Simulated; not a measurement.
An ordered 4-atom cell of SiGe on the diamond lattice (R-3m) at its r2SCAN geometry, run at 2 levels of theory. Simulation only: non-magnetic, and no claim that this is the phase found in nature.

The PBE+SOC input:
```yaml
crystal:
  lattice:
    - [1.9620006646, 1.1327616119, 6.4003358302]
    - [-1.9620006646, 1.1327616119, 6.4003358302]
    - [0.0, -2.2655232237, 6.4003358302]
  atoms:
    - { symbol: Si, position: [0.4388308754, 0.4388308754, 0.4388308754] }
    - { symbol: Ge, position: [0.935973603, 0.935973603, 0.935973603] }
    - { symbol: Ge, position: [0.064026397, 0.064026397, 0.064026397] }
    - { symbol: Si, position: [0.5611691246, 0.5611691246, 0.5611691246] }
kpoints:
  mp_grid: { grid: [8, 8, 8] }
  band_path:
    path:
      - [0.0, 0.0, 0.0]
      - [0.5, 0.5, 0.5]
      - [0.8124509405, 0.1875490595, 0.5]
      - [0.5, -0.1875490595, 0.1875490595]
      - [0.5, 0.0, 0.0]
      - [0.3437745298, -0.3437745298, 0.0]
      - [0.6562254702, 0.0, 0.3437745298]
      - [0.5, 0.0, 0.5]
      - [0.0, 0.5, 0.5]
    npoints: 1
hamiltonian:
  xc: pbe
scf:
  occupations: { method: fermi_dirac, width: 0.02 }
  n_extra_bands: 10
magnetization:
  noncollinear: true
  spin_orbit: true
output:
  forces: true
  stress: true
  eigenvalues: true
  write_density: true
  write_potential: true
  elf: true
  volumetric_format: npy
```

Main results, then, where recorded, the levels near the gap in eV from the Fermi energy (columns number the bands from 0), one row a point of the path (Γ, T, H₂, H₀, L, S₀, S₂, F, F):
```
Crystal: 4 atoms, lattice volume = 85.348 Å³
Symmetry: 12 space group operations + 12 with time reversal
Magnetic group: BNS 166.98 (UNI 1328)
```
```
Basis set: ecut = 420 eV, 1701 PW (Γ), FFT grids on a1−a2, a2, −a2+a3
k-points: 65 of 512
SCF 1 converged in 8 iterations: F = -9861.695174 eV  dr2 = 6.47e-9
Free energy (F): -9861.695174 eV
Fermi energy:    7.678014 eV
--- Forces (eV/Å), atoms counted from 1 ---
  atom   1  Si      0.00000      0.00000      0.06817
  atom   2  Ge      0.00000      0.00000    -0.04856
  atom   3  Ge      0.00000      0.00000      0.04856
  atom   4  Si      0.00000      0.00000    -0.06817
--- Stress (GPa, compression-positive) ---
        2.301171       0.000000       0.000000
        0.000000       2.301171       0.000000
        0.000000       0.000000       2.197096
  P = ⅓ Tr σ = 2.2665 GPa (22.665 kbar)
```
```tsv
band_30	band_31	band_32	band_33	band_34	band_35	band_36	band_37	band_38	band_39	band_40	band_41
-0.361	-0.361	-0.194	-0.194	-0.170	-0.170	0.698	0.698	1.427	1.427	2.229	2.229
-1.099	-1.099	-1.018	-1.018	-0.976	-0.976	1.113	1.113	1.170	1.170	3.200	3.200
-4.381	-4.381	-2.730	-2.730	-2.547	-2.547	1.311	1.311	1.912	1.912	4.881	4.881
-4.381	-4.381	-2.730	-2.730	-2.547	-2.547	1.311	1.311	1.912	1.912	4.881	4.881
-3.803	-3.803	-2.573	-2.573	-2.493	-2.493	1.249	1.249	1.315	1.315	4.201	4.201
-4.218	-4.218	-2.896	-2.896	-2.495	-2.495	1.166	1.166	3.054	3.054	3.218	3.218
-4.218	-4.218	-2.896	-2.896	-2.495	-2.495	1.166	1.166	3.054	3.054	3.218	3.218
-3.188	-3.188	-1.579	-1.579	-1.463	-1.463	0.186	0.186	0.548	0.548	1.042	1.042
-3.188	-3.188	-1.579	-1.579	-1.463	-1.463	0.186	0.186	0.548	0.548	1.042	1.042
```

The PBE+SOC gap is indirect, 0.36 eV (Γ to F), below the direct gap of 0.87 eV at Γ.

Task: In the first input these blocks are replaced (the band path and keys that only write files left aside):
```yaml
kpoints:
  mp_grid: { grid: [6, 6, 6] }
hamiltonian:
  xc: hse06
scf:
  occupations: { method: fixed }
  n_extra_bands: 5
```
(magnetization left out)
What comes out?

Result:
```
Basis set: ecut = 420 eV, 1701 PW (Γ), FFT grids on a1−a3, a2−a3, a3
k-points: 32 of 216
SCF 1 stopped early in 4 iterations: F = -9861.461630 eV  dr2 = 1.47e-6
Exchange kernel: α = 0.2500, screened, ω = 0.2079 Å⁻¹, Wigner–Seitz truncation, v(0) = 1046.7307 eV·Å³, q-mesh 6×6×6
SCF 2 stopped early in 8 iterations: F = -9864.223293 eV  dr2 = 1.22e-6
hybrid outer 1: dexx = +1.384e-2 eV, tail = 5.05e-5 eV
SCF 3 converged in 5 iterations: F = -9864.223704 eV  dr2 = 1.47e-9
hybrid outer 2: dexx = +9.692e-7 eV, tail = 3.45e-8 eV, Δε = 2.36e-3 eV, ΔF = 2.20e-3 eV/Å
Free energy (F): -9864.223704 eV
Fermi energy:    7.118358 eV
--- Forces (eV/Å), atoms counted from 1 ---
  atom   1  Si      0.00000      0.00000      0.02080
  atom   2  Ge      0.00000      0.00000    -0.00970
  atom   3  Ge      0.00000      0.00000      0.00970
  atom   4  Si      0.00000      0.00000    -0.02080
--- Stress (GPa, compression-positive) ---
        0.326281       0.000000       0.000000
        0.000000       0.326281       0.000000
        0.000000       0.000000       0.075568
  P = ⅓ Tr σ = 0.2427 GPa (2.427 kbar)
```
```tsv
band_15	band_16	band_17	band_18	band_19	band_20
-0.011	0.000	0.000	1.579	2.553	3.246
-0.886	-0.875	-0.875	2.067	2.085	4.256
-4.544	-2.730	-2.504	2.165	2.763	6.027
-4.544	-2.730	-2.504	2.165	2.763	6.027
-3.849	-2.558	-2.469	2.073	2.155	5.248
-4.334	-2.896	-2.461	2.000	4.055	4.132
-4.334	-2.896	-2.461	2.000	4.055	4.132
-3.241	-1.419	-1.382	1.003	1.317	1.879
-3.241	-1.419	-1.382	1.003	1.317	1.879
```
With HSE06 the valence top lies at Γ and the conduction bottom at F, 1.00 eV higher; the smallest vertical gap, at Γ, is 1.58 eV. The mean stress, +0.2 GPa, is small, and the program warns that its thresholds are loose for a hybrid's stress.

Small level splittings and stresses of the hybrids carry the error of their coarser meshes.

Totals of different functionals, or with and without spin-orbit coupling, can't be compared.

Only the levels marked +SOC include spin-orbit coupling.

Run times: 5 timed runs behind this (inputs of 4 atoms) took 6 s to 5 min of wall time each (median 33 s), on 2 threads of Arm Neoverse V1. Among them: PBE band structure, 6 s; PBE relaxation, 26 s; r2SCAN relaxation, 33 s; HSE06 single point, 5 min. Launch command: `dft run input.yaml --threads 2 --pin off --max-ram 2211MiB --backend cpu --events-out ev --progress --plain --runs-dir out`. Each time covers all that its run computed. The hosts were shared with other jobs. The program was a development build.
